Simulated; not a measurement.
# TiW₂N₃: stable or not

The structure comes from a generated guess, relaxed at this level; another structure or a mixture of phases may lie lower.

These are results of an electronic-structure code, DFT PBE, scalar-relativistic, plane waves, PAW, not measurements. Plane waves to 420 eV, a 12×12×12 mesh through Γ for the 6-atom cell and 0.10 eV Gaussian smearing; no spin polarisation.

```cif
data_structure
_symmetry_space_group_name_H-M 'P 1'
_symmetry_Int_Tables_number 1
_cell_length_a 4.0180
_cell_length_b 4.0180
_cell_length_c 4.0180
_cell_angle_alpha 76.365
_cell_angle_beta 76.365
_cell_angle_gamma 76.365
_cell_volume 60.14
loop_
_atom_site_label
_atom_site_type_symbol
_atom_site_fract_x
_atom_site_fract_y
_atom_site_fract_z
_atom_site_occupancy
Ti1 Ti 0.50000 0.50000 0.50000 1
W1 W 0.16892 0.16892 0.16892 1
W2 W 0.83108 0.83108 0.83108 1
N1 N 0.66600 0.00000 0.33400 1
N2 N 0.00000 0.33400 0.66600 1
N3 N 0.33400 0.66600 0.00000 1
```

Formation energies are uncorrected and refer to the elements' standard structures at the same level (N₂ as a molecule).

Q: These tests were run: energy against the elements; random kick, then relaxation without symmetry; phonons on a 2×2×2 q mesh; elastic tensor. What do they show?

A:

```
                                         test                                                                                    result
                  energy against the elements                                                                             −0.77 eV/atom
random kick, then relaxation without symmetry                                                                                   returns
                    phonons on a 2×2×2 q mesh  no imaginary mode on the mesh, but the interpolation dips to 29i cm⁻¹ between its points
                               elastic tensor                                                                  least eigenvalue 204 GPa
```

It fails none of these tests outright. Other phases of the system weren't compared here, so this isn't yet thermodynamic stability. Undecided within the accuracy: phonons on a 2×2×2 q mesh.

Spin–orbit coupling, which can matter for W, is left out. The kick test ran on a coarse mesh. The run for the phonons used a 12×12×12 k mesh and Fermi–Dirac smearing of 0.15 eV. The run for the elastic tensor used a 12×12×12 k mesh and Fermi–Dirac smearing of 0.15 eV.

Wall time of the runs, where recorded: PBE single point (3 runs, 6 atoms), 2.2 to 7 s each; PBE cell relaxation (6 atoms), 22 s; PBE elastic-constant run (6 atoms), 12 min; PBE phonon run, 23 min. They ran on 4 threads of Intel Xeon Platinum 8488C (Sapphire Rapids). Launch command: `dft run input.yaml --threads 4 --pin off --max-ram 8192MiB --backend cpu --events-out ev --progress --plain --runs-dir out`. This isn't a like-for-like benchmark. The hosts were shared, and the program was a development build.
